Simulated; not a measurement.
**NbReSi single point**

input.yaml

```yaml
crystal:
  lattice:
    - [6.313192, -0.058436, -0.118456]
    - [-0.034679, 3.641907, -0.024026]
    - [-0.134916, -0.04611, 7.245821]
  atoms:
    - { symbol: Si, position: [0.73143, 0.2393, 0.368754] }
    - { symbol: Si, position: [0.763034, 0.772002, 0.879273] }
    - { symbol: Si, position: [0.240709, 0.251562, 0.125432] }
    - { symbol: Si, position: [0.268688, 0.737965, 0.616924] }
    - { symbol: Nb, position: [0.982104, 0.275432, 0.675502] }
    - { symbol: Nb, position: [0.525172, 0.74726, 0.170046] }
    - { symbol: Nb, position: [0.484924, 0.247698, 0.826485] }
    - { symbol: Nb, position: [0.024402, 0.757002, 0.323566] }
    - { symbol: Re, position: [0.360375, 0.2431, 0.424276] }
    - { symbol: Re, position: [0.14771, 0.747014, 0.929416] }
    - { symbol: Re, position: [0.860531, 0.232733, 0.060006] }
    - { symbol: Re, position: [0.646764, 0.747109, 0.56173] }
kpoints:
  mp_grid: { grid: [3, 5, 3], shift: [0.0, 0.5, 0.5] }
magnetization:
  spin_polarized: false
scf:
  occupations: { method: fermi_dirac }
  lower_state_search: "off"
  max_iter: 200
hamiltonian:
  pseudopotentials: { kind: paw }
  xc: r2scan
basis:
  ecutwfc: 500
  fft_grid_basis: typed
output:
  forces: true
  stress: true
  eigenvalues: true
  bader: true
  populations: true
  elf: true
  write_potential: true
  volumetric_format: npy
  dos:
    e_range: [-12, 8]
    de: 0.05
    projected: { site_lists: { Nb: [Nb], Re: [Re], Si: [Si] } }
checkpoint:
  read: saved_state
```

The saved state is an earlier solution for the same cell, perhaps on another mesh. 

Output (shortened):

```
SCF iter   1: F=-64337.3412 eV  Δρ=1.10e-3  dr2=6.94e-4  dr2_τ=3.11e-3
SCF iter   2: F=-64337.3416 eV  Δρ=5.80e-4  dr2=1.73e-4  dr2_τ=1.82e-4
SCF iter   3: F=-64337.3417 eV  Δρ=2.41e-4  dr2=4.70e-5  dr2_τ=2.71e-5
SCF iter   4: F=-64337.3419 eV  Δρ=5.59e-5  dr2=1.58e-5  dr2_τ=2.37e-6
SCF iter   5: F=-64337.3420 eV  Δρ=2.73e-5  dr2=7.96e-7  dr2_τ=4.00e-7
SCF iter   6: F=-64337.3420 eV  Δρ=8.99e-6  dr2=2.99e-7  dr2_τ=5.95e-8
SCF iter   7: F=-64337.3420 eV  Δρ=2.24e-6  dr2=7.90e-9  dr2_τ=1.33e-9
Free energy (F): -64337.3420 eV
Harris-Foulkes:  -64337.3420 eV  (|F-HF|=8.29e-10)
Internal energy: -64337.0558 eV  (E = F + TS)
E sigma→0 (E₀):  -64337.1989 eV
Entropy (-TS):   -0.2862 eV (-23.848 meV/atom)
Fermi energy:    20.2764 eV
--- Forces (eV/Å), atoms counted from 1 ---
  atom   1  Si     0.9170     0.5919    -0.6120
  atom   2  Si     0.1521    -2.7843    -1.9741
  atom   3  Si    -0.6332    -0.0103    -0.8133
  atom   4  Si     0.2858     1.0359     1.0474
  atom   5  Nb    -0.7319    -1.0012    -0.0060
  atom   6  Nb     0.4045    -0.1221     0.0133
  atom   7  Nb    -1.0012     0.1748    -0.8238
  atom   8  Nb    -0.1009    -0.1336    -0.6595
  atom   9  Re    -0.3063    -0.2130     2.8402
  atom  10  Re     0.3600    -0.0809     0.5729
  atom  11  Re     0.1539     2.8294     0.9244
  atom  12  Re     0.5001    -0.2866    -0.5095
--- Stress (GPa, compression-positive) ---
       25.2651       3.6748       5.9083
        3.6748      29.3280       4.5414
        5.9083       4.5414      35.2867
  P = ⅓ Tr σ = 29.9599 GPa (299.599 kbar)
--- Löwdin populations: 12 sites ---
  site symbol       q [e]
     0     Si      4.0857
     1     Si      4.0441
     2     Si      4.0592
     3     Si      4.0992
     4     Nb     12.8582
     5     Nb     12.8860
     6     Nb     12.8809
     7     Nb     12.8610
     8     Re     14.7828
     9     Re     14.7739
    10     Re     14.8086
    11     Re     14.7650
  spilling = 0.0086 (of n_electrons = 128.0000)
```

Absolute energies hang on the potentials; compare differences alone.

Origin: a cell with some sites substituted, so it need not be a known compound. Caveats: the k mesh is coarse if the cell is a metal; atoms or cell far from equilibrium.

Time and hardware: the run behind this (12 atoms in its input) needed 2.5 min of wall time on 2 threads (processor not recorded). The program was a development build.
